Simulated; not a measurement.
Input

```yaml
crystal:
  lattice:
    - [6.0758676049, 0.0, 0.0]
    - [0.0, 6.0758676049, 0.0]
    - [0.0, 0.0, 6.0758676049]
  atoms:
    - { symbol: Tl, position: [0.0, 0.0, 0.0] }
    - { symbol: Tl, position: [0.5, 0.5, 0.5] }
    - { symbol: Tl, position: [0.25, 0.0, 0.5] }
    - { symbol: Tl, position: [0.75, 0.0, 0.5] }
    - { symbol: Tl, position: [0.5, 0.25, 0.0] }
    - { symbol: Tl, position: [0.5, 0.75, 0.0] }
    - { symbol: Tl, position: [0.0, 0.5, 0.25] }
    - { symbol: Tl, position: [0.0, 0.5, 0.75] }
hamiltonian:
  xc: rpbe
  pseudopotentials:
    kind: paw
    paw:
      Tl: "pseudopotentials/Tl.paw"
basis:
  ecutwfc: 420
  fft_grid_basis: typed
kpoints:
  mp_grid: { grid: [4, 4, 4], shift: [0, 0, 0] }
magnetization:
  spin_polarized: false
scf:
  occupations: { method: fermi_dirac, width: 0.1 }
relax:
  max_steps: 60
  f_tol: 0.01
  cell: {}
```

and its output:

```
Engine: dft, aarch64-unknown-linux-gnu
Pseudopotentials: kind: paw
Pseudopotential: Tl, paw, valence charge 13, recommended cutoff 420 eV (normal) 
Functional definition: RPBE
  parameter kappa = 0.804
  parameter beta = 0.06672455060314922
  exchange = rpbe_x(kappa = kappa, mu = beta*pi^2/3)
  correlation = pbe_c(beta = beta)
Crystal: 8 atoms, lattice volume = 224.298 Å³
Basis set: ecut = 420 eV, 4385 PW (Γ), exchange–correlation on 90×90×90 points (8 copies of the dense FFT grid, shifted against one another)
Bands: 63, of which v1, the nominal top of the filled ones, is band 52 counted from 1 (51 counted from 0)
Symmetry: 48 space group operations
Space group: Pm-3n (ITA 223), of the structure as read, at distance tolerance 6.1e-5 Å
k-points: 10 of 64
Non-local potential: Tl, projectors of the file, l = 0: 2, l = 1: 2, l = 2: 2, l = 3: 1
PAW form: soft (Blöchl's): semilocal exchange-correlation on the pseudo side does not see the compensation charge
PAW frozen core: Tl, regenerated for the run's functional, and the local potential with it (the file was generated under x = pbe(κ = 0.804, μ = 0.2195149727645171), c = pbe(β = 0.06672455060314922))
PAW one-centre angular grid: Tl, 590 points (default); XC on 64 Gauss nodes
Initial density: superposition of atomic densities (neutral atoms: chi_scale 0, normalization atom), corrected by the library's trained network
Initial wavefunctions: pseudopotential atomic-orbital guess
Functional: x = rpbe, c = pbe(β = 0.06672455060314922)
SCF iter   1: F=—  HF=-91672.135312 eV  |F-HF|=—  |Δ(HF+E_count)|=         —  Δρ=2.32e-3  dr2=1.17e-2  ethr=1.77e-3  ⟨swp⟩=6.2  Hψ=2422  notcnv=0
SCF iter   2: F=—  HF=-91672.133079 eV  |F-HF|=—  |Δ(HF+E_count)|=   2.23e-3  Δρ=1.04e-3  dr2=2.85e-3  ethr=1.13e-5  ⟨swp⟩=2.3  Hψ=1224  notcnv=0
SCF iter   3: F=—  HF=-91672.132132 eV  |F-HF|=—  |Δ(HF+E_count)|=   9.47e-4  Δρ=1.95e-4  dr2=1.91e-4  ethr=2.74e-6  ⟨swp⟩=2.0  Hψ=1134  notcnv=0
SCF iter   4: F=—  HF=-91672.132080 eV  |F-HF|=—  |Δ(HF+E_count)|=   5.23e-5  Δρ=5.04e-5  dr2=9.01e-6  ethr=1.84e-7  ⟨swp⟩=2.6  Hψ=1020  notcnv=0
SCF iter   5: F=—  HF=-91672.132007 eV  |F-HF|=—  |Δ(HF+E_count)|=   7.26e-5  Δρ=1.20e-5  dr2=2.62e-7  ethr=8.67e-9  ⟨swp⟩=2.5  Hψ=1149  notcnv=0
SCF iter   6: F=-91672.132008 eV  HF=-91672.132008 eV  |F-HF|=1.61e-8  |Δ(HF+E_count)|=   1.63e-7  Δρ=3.23e-6  dr2=2.77e-8  ethr=9.62e-11  ⟨swp⟩=4.0  Hψ=1804  notcnv=0
SCF 1 converged in 6 iterations: F = -91672.132008 eV  dr2 = 2.77e-8
relax step   1: F+E_penalty+E_count = -91672.13200762 eV  Δ(F+E_penalty+E_count) = +0.000e0 eV  max|allowed force component| = 7.156e-18 eV/Å  Δτ_max = 0.0000 Å  P = +6.561 GPa  Ω = 224.298 Å³  (6 SCF iters, dr2 threshold 1.00e-7 eV, accepted)
...
SCF iter   4: F=—  HF=-91672.923463 eV  |F-HF|=—  |Δ(HF+E_count)|=   2.20e-6  Δρ=1.25e-6  dr2=6.70e-9  ethr=2.98e-10  ⟨swp⟩=2.0  Hψ=1152  notcnv=0
SCF iter   5: F=—  HF=-91672.923463 eV  |F-HF|=—  |Δ(HF+E_count)|=   4.64e-9  Δρ=5.34e-7  dr2=7.82e-10  ethr=6.44e-12  ⟨swp⟩=2.0  Hψ=1153  notcnv=0
SCF iter   6: F=-91672.923463 eV  HF=-91672.923463 eV  |F-HF|=4.37e-11  |Δ(HF+E_count)|=  5.24e-10  Δρ=7.73e-8  dr2=2.23e-11  ethr=1.00e-12  ⟨swp⟩=2.7  Hψ=1971  notcnv=0
SCF 5 converged in 6 iterations: F = -91672.923463 eV  dr2 = 2.23e-11
relax step   5: F+E_penalty+E_count = -91672.92346259 eV  Δ(F+E_penalty+E_count) = -8.121e-3 eV  max|allowed force component| = 2.608e-17 eV/Å  Δτ_max = 0.0000 Å  P = -0.024 GPa  Ω = 272.278 Å³  stress off target by 2.36e-2 GPa  SCF on the basis re-selected at this cell (its energy is not comparable with the rows above)  (6 SCF iters)
basis re-selected at this cell: Δ(F+E_penalty+E_count) = -8.121e-3 eV, ΔP = -0.024 GPa vs the last step (what re-selecting the basis moved, of the pressure what is left beyond the Pulay correction that the steps carried, after the strain that the cell walked since its last selection, with what the two solves' SCF thresholds leave and, on support functions, any second-order correction that the steps lacked; it is no measure of the basis error at this ecutwfc). This SCF's stress stands 2.36e-2 GPa from its target on what of the cell is left free (relax.cell.stress_tol is 5.00e-2 GPa) and its largest allowed force component is 2.61e-17 eV/Å (relax.f_tol is 1.00e-2 eV/Å): within both
SCF converged after 6 iterations
Free energy (F): -91672.923463 eV
Harris-Foulkes:  -91672.923463 eV  (|F-HF|=4.37e-11)
Internal energy: -91672.802805 eV  (E = F + TS)
E sigma→0 (E₀):  -91672.863134 eV
Entropy (-TS):   -0.120658 eV (-15.082 meV/atom)
Fermi energy:    8.311599 eV
--- Per-component energies (eV) ---
  E_band       = -148.848279
  E_kinetic    = 2662.472998
  E_local      = -7840.294174  (includes V_loc(G=0)·N_el)
  E_nonlocal   = 2534.369116
  E_hartree    = 2900.893208
  E_xc         = -1845.882491
  E_vxc        = -1129.490556  (∫ρ·V_xc dr)
  E_paw        = -81429.295436  (= ΣΔE_a)
  E_vpaw       = -2177.691952  (= ΣTr[D̂ρ^β])
  E_aug_tail   = 0.000272  (compensation charges beyond the density's cutoff)
  E_ewald      = -8655.858441
  E_core_change = 0.792142  (= ΣΔE_core)
  E_smearing   = -0.120658  (= −TS)
  E_closure    = -0.000000  (closes the sum)
  Σ components = -91672.923463   (vs F -91672.923463, Δ=0.00e0)
--- Forces (eV/Å), atoms counted from 1 ---
  atom   1  Tl     0.00000000     0.00000000     0.00000000
  atom   2  Tl     0.00000000    -0.00000000     0.00000000
  atom   3  Tl    -0.00000000    -0.00000000    -0.00000000
  atom   4  Tl     0.00000000     0.00000000     0.00000000
  atom   5  Tl     0.00000000    -0.00000000    -0.00000000
  atom   6  Tl    -0.00000000     0.00000000     0.00000000
  atom   7  Tl     0.00000000    -0.00000000     0.00000000
  atom   8  Tl    -0.00000000     0.00000000    -0.00000000
  max |Σ_I F_I| component: 6.94e-18 eV/Å
--- Stress (GPa, compression-positive) ---
       -0.023614      -0.000000      -0.000000
       -0.000000      -0.023614       0.000000
       -0.000000       0.000000      -0.023614
  P = ⅓ Tr σ = -0.0236 GPa (-0.236 kbar)
--- Relaxed structure (4 steps of the walk, 4 accepted, 1 SCFs on fresh bases) ---
  F+E_penalty+E_count = -91672.92346259 eV   max|allowed force component| = 2.608e-17 eV/Å   (the final SCF, on the basis selected at the relaxed cell)
  cell:  # Å, volume = 272.2784 Å³
    - [6.481433144730519, 1.412348625883973e-33, 2.4395112628904986e-33]
    - [1.412348625883973e-33, 6.481433144730519, -3.851859888774472e-34]
    - [2.4395112628904986e-33, -3.851859888774472e-34, 6.481433144730521]
  atoms:
    - { symbol: Tl, position: [-2.412227846997947e-34, 3.029472563429709e-35, 1.3042415940651062e-35] }
    - { symbol: Tl, position: [0.5, 0.5, 0.5000000000000001] }
    - { symbol: Tl, position: [0.25, -1.0111999700821234e-34, 0.5000000000000001] }
    - { symbol: Tl, position: [0.75, -1.592330401868095e-34, 0.5000000000000001] }
    - { symbol: Tl, position: [0.5, 0.25, 1.535373015798164e-35] }
    - { symbol: Tl, position: [0.5, 0.75, -8.419787505989909e-36] }
    - { symbol: Tl, position: [1.013470010831287e-34, 0.5, 0.25000000000000006] }
    - { symbol: Tl, position: [4.835186795719214e-35, 0.5, 0.75] }
```

Command:

```sh
dft run input.yaml --threads 4 --pin off --max-ram 8192MiB --backend cpu --events-out ev --progress --plain --runs-dir out
```

On 4 threads of Arm Neoverse V1 (shared host) this took about 10 s of wall time and 40 s of CPU time, with 0.73 GiB at the peak.
